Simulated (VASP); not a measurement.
# C5Cl8 (a cell with a defect) in VASP: a series of runs

One crystal, C5Cl8 (a cell with a defect), is run at these levels: PBE; tasks: single point.

Program: VASP 6.6.1. These are calculated values, not measurements. Logs are shortened: lines on timing, memory, paths and dates and some standing lists are left out, and cuts for length are marked.

## Step 1: Starting point

The cell holds a defect, 13 atoms: a = 6.934 Å, b = 6.818 Å, c = 6.998 Å, α = 109.27°, β = 109.27°, γ = 110.35°.

The cell was built by a generator and needn't be a form met in nature.

## Step 2: Single point, PBE

The input, INCAR:

```
SYSTEM = C5Cl8
  PREC = Accurate
  ENCUT = 520
  EDIFF = 1E-7
  ISMEAR = -1
  SIGMA = 0.05
  LREAL = .FALSE.
  LASPH = .TRUE.
  NELM = 100
  ALGO = Fast
  ISIF = 2
  LWAVE = .FALSE.
  LCHARG = .TRUE.
  GGA = PE
  LELF = .TRUE.
  LVHAR = .TRUE.
  NBANDS = 50
```

The input, KPOINTS:

```
Automatic mesh
0
G
  3 3 3
  0 0 0
```

The input, POSCAR:

```
C5Cl8
1.0
   -4.0286280000      4.0046010000      3.9771060000
    3.9208360000     -4.0115280000      3.8762410000
    4.0764280000      4.0593270000     -3.9840330000
C Cl
5 8
Direct
    0.2445055118      0.6166939366      0.3583993053
    0.3814263024      0.2625639328      0.6140661780
    0.7681730448      0.8615048153      0.1202384399
    0.1064232017      0.7452971077      0.8866735190
    0.6532405910      0.4034183241      0.2676608657
    0.1660626763      0.1782548011      0.1725360796
    0.8594376856      0.5089070840      0.0138885095
    0.5131664451      0.0415647503      0.3603203932
    1.0037743201      0.8239305802      0.5056256731
    0.3433470303      0.5073767072      0.0133088579
    0.6590456472      0.6501808695      0.6636619580
   -0.0071813615      0.3139001780      0.5061111954
    0.5016490189      1.0011461116      0.8477909013
```

Potentials or basis: VASP PAW PBE potentials, release 64 (C, Cl).

Run with:

```
$ cat potpaw_PBE.64/C/POTCAR potpaw_PBE.64/Cl/POTCAR > POTCAR
$ mpirun -np 1 vasp_std > vasp.out
```

OUTCAR:

```text
SYSTEM = C5Cl8
   PREC = Accurate
   ENCUT = 520
   EDIFF = 1E-7
   ISMEAR = -1
   LREAL = .FALSE.
   LASPH = .TRUE.
   NELM = 100
   ISIF = 2
   GGA = PE

 ion  position               nearest neighbor table
   1  0.245  0.617  0.358-
   2  0.381  0.263  0.614-
   3  0.768  0.862  0.120-
   4  0.106  0.745  0.887-
   5  0.653  0.403  0.268-
   6  0.166  0.178  0.173-
   7  0.859  0.509  0.014-
   8  0.513  0.042  0.360-
   9  0.004  0.824  0.506-
  10  0.343  0.507  0.013-
  11  0.659  0.650  0.664-
  12  0.993  0.314  0.506-
  13  0.502  0.001  0.848-

  LATTYP: Found a triclinic cell.
 ALAT       =     6.8183983547
 B/A-ratio  =     1.1826930937
 C/A-ratio  =     1.1518965843
 COS(alpha) =     0.0018222103
 COS(beta)  =     0.5610704217
 COS(gamma) =     0.5854079878

  Lattice vectors:

 A1 = (  -3.9208360000,   4.0115280000,  -3.8762410000)
 A2 = (   0.0478000000,   8.0639280000,  -0.0069270000)
 A3 = (   0.1077920000,   0.0069270000,  -7.8533470000)

Analysis of symmetry for initial positions (statically):
=====================================================================
 Subroutine PRICEL returns:
 Original cell was already a primitive cell.

 Routine SETGRP: Setting up the symmetry group for a
 triclinic supercell.

 Subroutine GETGRP returns: Found  1 space group operations
 (whereof  1 operations were pure point group operations)
 out of a pool of  2 trial point group operations.

The static configuration has the point symmetry C_1 .

Analysis of symmetry for dynamics (positions and initial velocities):
=====================================================================
 Subroutine PRICEL returns:
 Original cell was already a primitive cell.

 Routine SETGRP: Setting up the symmetry group for a
 triclinic supercell.

 Subroutine GETGRP returns: Found  1 space group operations
 (whereof  1 operations were pure point group operations)
 out of a pool of  2 trial point group operations.

The dynamic configuration has the point symmetry C_1 .

[... 112 lines left out ...]
   NSW    =      0    number of steps for IOM
   IBRION =     -1    ionic relax: 0-MD 1-quasi-New 2-CG
   NFREE  =      0    steps in history (QN), initial steepest desc. (CG)
   ISIF   =      2    stress and relaxation
   ISYM   =      2    0-nonsym 1-usesym 2-fastsym
   POTIM  = 0.5000    time-step for ionic-motion
   TEBEG  =    0.0;   TEEND  =   0.0 temperature during run
   PSTRESS=    0.0 pullay stress
   NELECT =      76.0000    total number of electrons
   NUPDOWN=      -1.0000    fix difference up-down
   EMIN   =  10.00;   EMAX   =-10.00  energy-range for DOS
   EFERMI =   0.00;   METHOD = LEGACY
   ISMEAR =    -1;   SIGMA  =   0.05  broadening in eV -4-tet -1-fermi 0-gaus
   EFERMI_NEDOS =   21; number of points for ismear=-14 and -15
   IALGO  =     68    algorithm
   IMIX   =      4    mixing-type and parameters
     AMIX     =   0.40;   BMIX     =  1.00
     AMIX_MAG =   1.60;   BMIX_MAG =  1.00
  volume/ion in A,a.u.               =      19.47       131.42
  Fermi-wavevector in a.u.,A,eV,Ry     =   1.096159  2.071441 16.348292  1.201566
  Thomas-Fermi vector in A             =   2.232496
   LORBIT       =      0    0 simple, 1 ext, 2 COOP (PROOUT), +10 PAW based schemes
   GGA     = PE    functional components
   LHFCALC =     F    Hartree Fock is set to
   AEXX    =    0.0000 exact exchange contribution
   IVDW    =     0    specifies the selected vdW correction
   LEPSILON=     F    determine dielectric tensor
   LRPA    =     F    only Hartree local field effects (RPA)
 non-spin polarized calculation
 RMM-DIIS sequential band-by-band and
  energy-cutoff  :      520.00
  volume of cell :      253.17
 maximum number of plane-waves:      6828
 NGX is ok and might be reduce to    54
   NGX = 25   NGY = 25   NGZ = 27

 number of electron      75.9999996 magnetization

 Free energy of the ion-electron system (eV)
  ---------------------------------------------------
  ext. energy  EPLUGINS =         0.00000000
  ---------------------------------------------------
  free energy    TOTEN  =       -30.16772744 eV

  energy without entropy =      -30.07593031  energy(sigma->0) =      -30.12182887

 E-fermi :   2.0162     XC(G=0):  -9.1938

 val. band max:        2.0029752115   @ k =  -0.3333  -0.3333   0.3333
 cond. band min:       2.0253125552   @ k =  -0.0000   0.3333   0.3333
 fundamental gap:      0.0223373437
 Fermi energy:         2.0161976463

 k-point     1 :       0.0000    0.0000    0.0000
  band No.  band energies     occupation
      1     -14.0007      2.00000
      2     -13.1582      2.00000
      3     -12.9680      2.00000
      4     -12.7485      2.00000
      5     -12.5563      2.00000
      6     -12.5116      2.00000
[... 731 lines left out ...]
     49       3.3483      0.00000
     50       3.4979      0.00000

------------------------ aborting loop because EDIFF is reached ----------------------------------------

  FORCE on cell =-STRESS in cart. coord.  units (eV):
  Direction    XX          YY          ZZ          XY          YZ          ZX
  --------------------------------------------------------------------------------------
  -------------------------------------------------------------------------------------
  Total      -10.5430129     -8.8465429    -12.3579597      0.2667990      0.7205304     -1.5826681
  in kB      -66.7203727    -55.9844373    -78.2060768      1.6884101      4.5598027    -10.0157521
  external PRESSURE =     -66.9702956 kB  Pullay stress =       0.0000000 kB

 VOLUME and BASIS-vectors are now :
 -----------------------------------------------------------------------------
  energy-cutoff  :      520.00
  volume of cell :      253.17
      direct lattice vectors                 reciprocal lattice vectors
    -4.028628000  4.004601000  3.977106000     0.000976133  0.124112745  0.127457115
     3.920836000 -4.011528000  3.876241000     0.126786331 -0.000640667  0.129073899
     4.076428000  4.059327000 -3.984033000     0.124330435  0.123273618  0.001815244

 POSITION                                       TOTAL-FORCE (eV/Angst)
 -----------------------------------------------------------------------------------
      2.89392     -0.03988      1.93500        -0.545520     -0.624012     -0.174854
      1.99604      2.96687      0.08827        -0.735998     -0.470094      1.106677
      0.77328      0.10836      5.91547        -0.194768     -0.005843      0.323181
      6.10791      1.03570     -0.22033         0.058103      0.064825     -0.369399
      0.04117      2.08417      3.09538         0.347263      0.319034      0.367443
      0.73323      0.65032      0.66402         0.117437     -0.283828     -0.922945
     -1.41040      1.45659      5.33539         0.021077      0.383417      1.171690
     -0.43557      3.35095      0.76650         0.946887     -0.186900     -1.014233
      5.27644     -1.23761      1.19433        -0.359303     -0.350822     -0.487752
      0.66038     -0.60636      3.27922         0.218460      0.772302      0.875721
      2.59957      2.72502      2.49730        -0.700610      0.031924     -1.097731
     -0.70582      4.77109      3.14893         0.209696     -0.253545      0.822764
      1.43950      5.44577     -1.37807         0.617276      0.603541     -0.600561
 -----------------------------------------------------------------------------------
    total drift:                                0.000193      0.000163      0.000136

  FREE ENERGIE OF THE ION-ELECTRON SYSTEM (eV)
  ---------------------------------------------------
  free  energy   TOTEN  =       -30.1677274359 eV

  energy  without entropy=      -30.0759303134  energy(sigma->0) =      -30.12182887
```

OSZICAR:

```text
N       E                     dE             d eps       ncg     rms          rms(c)
DAV:   1     0.443066310925E+03    0.44307E+03   -0.34579E+04  1400   0.134E+03
DAV:   2     0.733754434383E+01   -0.43573E+03   -0.41607E+03  1816   0.240E+02
DAV:   3    -0.306724813324E+02   -0.38010E+02   -0.36868E+02  1498   0.747E+01
[... 13 lines left out ...]
RMM:  17    -0.301677252663E+02   -0.41003E-05   -0.36168E-05  2110   0.111E-02    0.631E-03
RMM:  18    -0.301677268807E+02   -0.16144E-05   -0.15413E-05  2029   0.698E-03    0.262E-03
RMM:  19    -0.301677272025E+02   -0.32180E-06   -0.61779E-06  2053   0.374E-03    0.755E-04
RMM:  20    -0.301677273830E+02   -0.18049E-06   -0.20294E-06  1295   0.175E-03    0.433E-04
RMM:  21    -0.301677274359E+02   -0.52929E-07   -0.62562E-07  1246   0.110E-03
   1 F= -.30167727E+02 E0= -.30121829E+02  d E =-.917971E-01
```

stdout:

```text
POSCAR found type information on POSCAR C Cl
 POSCAR found :  2 types and      13 ions
 scaLAPACK will be used
 LDA part: xc-table for (Slater+PW92), standard interpolation
 POSCAR, INCAR and KPOINTS ok, starting setup
 FFT: planning ... GRIDC
 FFT: planning ... GRID_SOFT
 FFT: planning ... GRID
 WAVECAR not read
 entering main loop
```

It took 3.9 min on 1 thread of Intel Xeon Platinum 8488C (Sapphire Rapids), shared host; peak memory 0.45 GiB.

Results:

```yaml
Free_energy: -30.1677 eV
Pressure: -6.7 GPa
Largest_force: 1.410 eV/Å
Band_gap_on_the_k_mesh: none (metal or under the smearing width)
```

Forces in eV/Å, atoms in the order of the input:
```
C   -0.546 -0.624 -0.175
C   -0.736 -0.470  1.107
C   -0.195 -0.006  0.323
C    0.058  0.065 -0.369
C    0.347  0.319  0.367
Cl   0.117 -0.284 -0.923
Cl   0.021  0.383  1.172
Cl   0.947 -0.187 -1.014
Cl  -0.359 -0.351 -0.488
Cl   0.218  0.772  0.876
Cl  -0.701  0.032 -1.098
Cl   0.210 -0.254  0.823
Cl   0.617  0.604 -0.601
```

Caveat: the k mesh is coarse (spacing up to 0.38 Å⁻¹), so the values aren't converged.

## Step 3: Single point, PBE

The input, INCAR:

```
  PREC = Accurate
  ENCUT = 520
  EDIFF = 1E-7
  ISMEAR = -1
  SIGMA = 0.05
  LREAL = F
  LASPH = T
  NELM = 100
  ALGO = Fast
  ISIF = 2
  LWAVE = F
  LCHARG = F
  GGA = PE
  NBANDS = 50
```

The input, KPOINTS:

```
Automatic mesh
0
Gamma
  3 3 3
```

The input, POSCAR:

```
C5Cl8
1.0
   -4.0286280000      4.0046010000      3.9771060000
    3.9208360000     -4.0115280000      3.8762410000
    4.0764280000      4.0593270000     -3.9840330000
C Cl
5 8
Direct
    0.2366221868      0.6022767411      0.3427796195
    0.3706304448      0.2591114449      0.5979732026
    0.7766255515      0.8551448270      0.1246630186
    0.0924221307      0.7371838495      0.8785165365
    0.6801045444      0.4299950272      0.2831106616
    0.1638758254      0.1735984737      0.1752967533
    0.8597905576      0.5094478900      0.0136447122
    0.5180654589      0.0412780309      0.3636104020
    1.0069015902      0.8226146122      0.5102344391
    0.3539227970      0.5150417533      0.0129942298
    0.6498130494      0.6478325055      0.6588964741
   -0.0196335500      0.3063917444      0.4980617711
    0.5056723409      1.0110096282      0.8572794135
```

Potentials or basis: VASP PAW PBE potentials, release 64 (C, Cl).

Run with:

```
$ cat potpaw_PBE.64/C/POTCAR potpaw_PBE.64/Cl/POTCAR > POTCAR
$ mpirun -np 1 vasp_std > vasp.out
```

It took 4 min on 1 thread of Intel Xeon Platinum 8488C (Sapphire Rapids), shared host; peak memory 0.45 GiB.

The run converged. Its results:

* Free energy: -30.5955 eV
* Pressure: -6.5 GPa
* Largest force: 1.841 eV/Å
* Band gap on the k mesh: none (metal or under the smearing width)

Forces on the atoms (eV/Å):
```
C   -0.821 -0.589 -0.002
C   -0.977 -0.608  1.316
C   -0.207 -0.054  0.184
C    0.057  0.036 -0.308
C    0.554  0.502  0.889
Cl   0.283 -0.156 -0.834
Cl   0.093  0.462  1.227
Cl   1.162 -0.264 -1.403
Cl  -0.512 -0.508 -0.973
Cl   0.302  0.806  0.629
Cl  -0.753  0.107 -1.091
Cl   0.311 -0.222  0.944
Cl   0.508  0.486 -0.579
```

Stress tensor (GPa, compression positive):
```
-6.32  0.21 -1.18
 0.21 -5.70  0.76
-1.18  0.76 -7.42
```

Levels at points of the mesh, in eV from the Fermi level:
```tsv
k point	band 36	band 37	band 38	band 39	band 40	band 41
(0.00, 0.00, 0.00)	-1.32	-1.01	-0.12	-0.07	0.11	0.44
```

Caveat: the k mesh is coarse (spacing up to 0.38 Å⁻¹), so the values aren't converged.

## Step 4: Single point, PBE

The input, INCAR:

```
PREC     = Accurate       # precision mode
ENCUT    = 520            # plane-wave cutoff, eV
EDIFF    = 1E-6           # SCF threshold, eV
ISMEAR   = -1             # smearing method
SIGMA    = 0.05           # smearing width, eV
LREAL    = F              # projectors in reciprocal space
LASPH    = T              # aspherical terms in the spheres
NELM     = 100            # most SCF steps
ALGO     = Fast           # electronic algorithm
ISIF     = 2              # what is computed and relaxed
LWAVE    = F              # write WAVECAR
LCHARG   = F              # write CHGCAR
GGA      = PE             # functional
NBANDS   = 50             # bands
```

The input, KPOINTS:

```
regular mesh
0
Gamma
  3 3 3
```

The input, POSCAR:

```
C5Cl8
1.0
   -4.0286280000      4.0046010000      3.9771060000
    3.9208360000     -4.0115280000      3.8762410000
    4.0764280000      4.0593270000     -3.9840330000
C Cl
5 8
Direct
    0.2267006209      0.5852927731      0.3221846415
    0.3638397043      0.2575208061      0.5761588265
    0.7850120755      0.8491498180      0.1276137962
    0.0782047576      0.7284733753      0.8713379069
    0.7111531837      0.4610902557      0.3021246430
    0.1603789258      0.1684327668      0.1780376780
    0.8626590965      0.5119557564      0.0142482660
    0.5201148061      0.0406299732      0.3679671539
    1.0075944677      0.8191519315      0.5129995924
    0.3658799577      0.5235831473      0.0143487360
    0.6397340541      0.6428340560      0.6534958091
   -0.0300861164      0.3013510274      0.4907488301
    0.5092512197      1.0200162286      0.8675314204
```

Potentials or basis: VASP PAW PBE potentials, release 64 (C, Cl).

Run with:

```
$ cat potpaw_PBE.64/C/POTCAR potpaw_PBE.64/Cl/POTCAR > POTCAR
$ mpirun -np 1 vasp_std > vasp.out
```

OUTCAR:

```text
PREC = Accurate
   ENCUT = 520
   EDIFF = 1E-6
   ISMEAR = -1
   LREAL = F
   LASPH = T
   NELM = 100
   ISIF = 2
   GGA = PE

 ion  position               nearest neighbor table
   1  0.227  0.585  0.322-
   2  0.364  0.258  0.576-
   3  0.785  0.849  0.128-
   4  0.078  0.728  0.871-
   5  0.711  0.461  0.302-   9 2.12
   6  0.160  0.168  0.178-
   7  0.863  0.512  0.014-
   8  0.520  0.041  0.368-  12 2.64
   9  0.008  0.819  0.513-   5 2.12
  10  0.366  0.524  0.014-
  11  0.640  0.643  0.653-
  12  0.970  0.301  0.491-   8 2.64
  13  0.509  0.020  0.868-

  LATTYP: Found a triclinic cell.
 ALAT       =     6.8183983547
 B/A-ratio  =     1.1826930937
 C/A-ratio  =     1.1518965843
 COS(alpha) =     0.0018222103
[... 201 lines left out ...]
 Fermi energy:         2.1303848857

 k-point     1 :       0.0000    0.0000    0.0000
  band No.  band energies     occupation
      1     -14.4033      2.00000
      2     -13.5839      2.00000
      3     -13.4031      2.00000
      4     -13.1851      2.00000
      5     -12.8158      2.00000
      6     -12.5369      2.00000
[... 731 lines left out ...]
     49       3.4948      0.00000
     50       3.6806      0.00000

------------------------ aborting loop because EDIFF is reached ----------------------------------------

  FORCE on cell =-STRESS in cart. coord.  units (eV):
  Direction    XX          YY          ZZ          XY          YZ          ZX
  --------------------------------------------------------------------------------------
  -------------------------------------------------------------------------------------
  Total       -8.9174948     -8.6490590    -10.7017075      0.3998831      1.1087022     -2.0928845
  in kB      -56.4334488    -54.7346807    -67.7246553      2.5306188      7.0163080    -13.2446042
  external PRESSURE =     -59.6309282 kB  Pullay stress =       0.0000000 kB

 VOLUME and BASIS-vectors are now :
 -----------------------------------------------------------------------------
  energy-cutoff  :      520.00
  volume of cell :      253.17
      direct lattice vectors                 reciprocal lattice vectors
    -4.028628000  4.004601000  3.977106000     0.000976133  0.124112745  0.127457115
     3.920836000 -4.011528000  3.876241000     0.126786331 -0.000640667  0.129073899
     4.076428000  4.059327000 -3.984033000     0.124330435  0.123273618  0.001815244

 POSITION                                       TOTAL-FORCE (eV/Angst)
 -----------------------------------------------------------------------------------
      2.69491     -0.13222      1.88675        -1.061553     -0.561634      0.233903
      1.89259      2.76280      0.14981        -1.435194     -0.825226      1.682763
      0.68706      0.25530      5.90517        -0.204602     -0.204812     -0.017946
      6.09311      0.92793     -0.33667         0.016538      0.051068     -0.323780
      0.17448      2.22463      3.41195         0.911224      0.783454      1.363092
      0.74005      0.68929      0.58142         0.456740      0.122162     -0.608608
     -1.40996      1.45872      5.35858         0.069602      0.549980      1.248083
     -0.43605      3.41356      0.76005         1.482481     -0.382542     -1.723847
      5.27237     -1.17321      1.16163        -0.679614     -0.636248     -1.479256
      0.63738     -0.57692      3.42751         0.501272      0.772104      0.345423
      2.60712      2.63589      2.43252        -0.806721      0.186208     -1.156549
     -0.72537      4.66735      3.07040         0.469224     -0.250741      1.028472
      1.56333      5.48065     -1.35334         0.280605      0.396226     -0.591749
 -----------------------------------------------------------------------------------
    total drift:                               -0.000327      0.000035     -0.000174

  FREE ENERGIE OF THE ION-ELECTRON SYSTEM (eV)
  ---------------------------------------------------
  free  energy   TOTEN  =       -31.4715279180 eV

  energy  without entropy=      -31.3858630337  energy(sigma->0) =      -31.42869548
```

OSZICAR:

```text
N       E                     dE             d eps       ncg     rms          rms(c)
DAV:   1     0.447487081622E+03    0.44749E+03   -0.34598E+04  1400   0.134E+03
DAV:   2     0.647642501946E+01   -0.44101E+03   -0.42087E+03  1816   0.242E+02
DAV:   3    -0.318721384217E+02   -0.38349E+02   -0.37187E+02  1480   0.755E+01
[... 11 lines left out ...]
RMM:  15    -0.314715126164E+02   -0.21123E-04   -0.75080E-04  2134   0.617E-02    0.352E-02
RMM:  16    -0.314715165910E+02   -0.39746E-05   -0.21510E-04  2012   0.335E-02    0.199E-02
RMM:  17    -0.314715249345E+02   -0.83435E-05   -0.74304E-05  2055   0.207E-02    0.753E-03
RMM:  18    -0.314715271992E+02   -0.22646E-05   -0.33890E-05  1963   0.102E-02    0.259E-03
RMM:  19    -0.314715279180E+02   -0.71886E-06   -0.82288E-06  1347   0.529E-03
   1 F= -.31471528E+02 E0= -.31428695E+02  d E =-.856649E-01
```

Wall time 3.6 min (1 thread of Intel Xeon Platinum 8488C (Sapphire Rapids), shared host); peak memory 0.45 GiB.

What came out:

| Property | Result |
| --- | --- |
| Free energy | -31.4715 eV |
| Pressure | -6.0 GPa |
| Largest force | 2.361 eV/Å |
| Band gap on the k mesh | none (metal or under the smearing width) |

Forces on the atoms (eV/Å):
```
C   -1.062 -0.562  0.234
C   -1.435 -0.825  1.683
C   -0.205 -0.205 -0.018
C    0.017  0.051 -0.324
C    0.911  0.783  1.363
Cl   0.457  0.122 -0.609
Cl   0.070  0.550  1.248
Cl   1.482 -0.383 -1.724
Cl  -0.680 -0.636 -1.479
Cl   0.501  0.772  0.345
Cl  -0.807  0.186 -1.157
Cl   0.469 -0.251  1.028
Cl   0.281  0.396 -0.592
```

Caveat: the k mesh is coarse (spacing up to 0.38 Å⁻¹), so the values aren't converged.
